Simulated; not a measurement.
# Equation of state of lead, simple cubic

These are results of DFT, PBEsol, plane waves (420 eV) with PAW, scalar-relativistic, not measurements. The PAW files were generated under PBE, with cores re-solved for the functional.

The cell is scaled uniformly from the relaxed one, with fractional coordinates and shape fixed. Energies are extrapolated to zero smearing, pressures are those at the given smearing. Magnetic state: spin not included.

```csv
V (Å³/atom),E − E₀ (meV/atom),P (GPa)
28.319,83.7,7.80
29.606,34.9,4.64
30.894,8.6,2.15
32.181,0.0,0.19
33.468,5.5,-1.36
34.755,22.1,-2.58
36.043,47.4,-3.55
```

(1) Fit a third-order Birch-Murnaghan equation.

Results:

(1) V₀ = 32.27 Å³/atom, B₀ = 43 GPa, B₀′ = 4.9.

Run times: 7 timed runs behind this (PBEsol equation of state) needed 0.66 to 1.6 s of wall time each (median 0.7 s), on 2 threads of Arm Neoverse V2. The hosts were shared, and the program was a development build.
